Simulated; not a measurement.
Property card for Ta$_{2}$S

Theory: DFT PBE, scalar-relativistic, plane waves, PAW.

Settings: cutoff 420 eV, Γ-centred mesh 16×16×6 on the computed 3-atom cell, Gaussian smearing of 0.10 eV; no spin polarisation.

The structure is relaxed at this level of theory with its symmetry kept, and needn't be the ground state of this composition.

Space group P4/mmm (No. 123), tetragonal, a = 2.805 Å, c = 7.534 Å. Ta is surrounded by 1 S at 2.37 Å and 5 Ta at 2.80 Å; around S lie 2 Ta at 2.37 Å and 4 S at 2.80 Å.

| Quantity | Value |
| --- | --- |
| Volume per atom | 19.76 Å³ |
| Formation energy from the elements' standard states (uncorrected) | +0.744 eV/atom |
| Kohn–Sham band gap | none (metal) |
| Density of states at the Fermi level | 2.0 states/eV per cell |
| Orbital (Löwdin) character within 0.5 eV of the Fermi level | Ta 5d 66 %, S 3p 23 %, unprojected 5 % |
| Bader charge by site (e) | Ta (2 in the cell) 0.32, S (1 in the cell) -0.64 |

Spin-orbit coupling is left out, which matters for the bands of heavy elements.

The cell was found from a structure generator's guess, not taken from experiment. Löwdin shares on free-atom orbitals overweight diffuse shells.

Wall-clock times with 3 atoms in the input, where recorded: PBE single point, 47 s; PBE cell relaxation, 87 s. They ran on one thread of Arm Neoverse V2. Each time covers all that its run computed. The hosts were shared, and the program was a development build.
